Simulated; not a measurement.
CdO

```yaml
crystal:
  lattice:
    - [3.66907, 0.00000, 0.00000]
    - [-1.83454, 3.17751, 0.00000]
    - [0.00000, 0.00000, 5.79892]
  atoms:
    - { symbol: Cd, position: [0.33333, 0.66667, 0.99506] }
    - { symbol: Cd, position: [0.66667, 0.33333, 0.49506] }
    - { symbol: O, position: [0.33333, 0.66667, 0.38094] }
    - { symbol: O, position: [0.66667, 0.33333, 0.88094] }
```

Atom numbers follow the list: Cd1, Cd2, O3, O4.

The cell was built from the wurtzite type and relaxed in the same program, and has space group P6_3mc; it needn't be a known or the stable phase.

All numbers are computed: DFT, PBE, all-electron LAPW, scalar-relativistic; DFT, PBE, PAW with the program's default frozen-core files, scalar-relativistic.

For LAPW: a Γ-centred 12×12×7 k mesh, Fermi–Dirac smearing of 0.03 eV, basis error target 0.5 meV/atom, no spin polarisation. PAW takes a cutoff of 420 eV at this cell. The runs share mesh, smearing and spin set-up. Values come from LAPW unless marked.

```
Band gap                                                                                                               : none at this level of theory (metallic, semimetallic, or a small gap that the functional closes)
Density of states at the Fermi level (0.2 eV bin)                                                                      : 0.03 states/eV per cell
Löwdin charges (with 0.38 e of the cell spilling out of the atomic basis, so their sizes and signs hang on that basis) : Cd1 1.38, O3 -1.19 e
Bader charges (from the PAW run)                                                                                       : Cd1 +1.13, O3 -1.13 e
Volume per atom                                                                                                        : 16.90 Å³
Pressure at this cell                                                                                                  : 0.07 GPa
```

Of two timed runs behind this (inputs of 4 atoms), the shorter took 57 s of wall time and the longer 4.1 min, on one thread of AMD EPYC 7R43 (Zen 3). Launch command: `dft run input.yaml --threads 1 --pin off --max-ram 4096MiB --backend cpu --events-out ev --progress --plain --runs-dir out`. The hosts were shared with other jobs. The program was a development build.
